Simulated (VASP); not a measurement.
## Results of a VASP single-point calculation on BeTe (strained zincblende)

POSCAR

```
Be Te
 1.0000000000000000
    -0.0812157754000000    2.8367923533999999    2.8367923533999999
     2.8367923533999999   -0.0812157754000000    2.8367923533999999
     2.8367923533999999    2.8367923533999999   -0.0812157754000000
 Be  Te
   1   1
Cartesian
 -0.0077512726149652 -0.0077512726149652 -0.0077512726149652
  1.4058435054649649  1.4058435054649647  1.4058435054649652
```

```
gap between bands v and c : 1.92 eV
least direct gap          : 3.03 eV
```

Band v is the last that the valence electrons fill when counted band by band, and c is the next. Levels in eV from the top of v:

```csv
point,v−1,v,c,c+1
Γ,-0.24,0.00,3.03,3.37
X,-2.71,-2.42,1.92,2.64
K,-3.73,-2.05,2.80,4.75
L,-1.16,-1.07,2.84,4.39
W,-3.52,-3.07,4.96,5.09
```

Question: Which of these levels of theory gave these results?
A. PBEsol
B. r²SCAN
C. PBE with spin–orbit coupling
D. PBE
E. PBE0
F. LDA
G. HSE06

Answer: D.

The INCAR was:

```
LREAL = .FALSE.
PREC = Accurate
LCHARG = .TRUE.
GGA = PE
LWAVE = .FALSE.
IBRION = -1
LELF = .TRUE.
NBANDS = 11
NELM = 120
ISIF = 2
ENCUT = 520
EDIFF = 1E-7
NSW = 0
ISMEAR = -1
LASPH = .TRUE.
SIGMA = 0.02
```

Timing: the PBE single point behind this (2 atoms in its input) took 15 s on one MPI rank of Intel Xeon 6975P-C. The command was `mpirun -np 1 vasp_std`. The host was shared, so the time is rough.
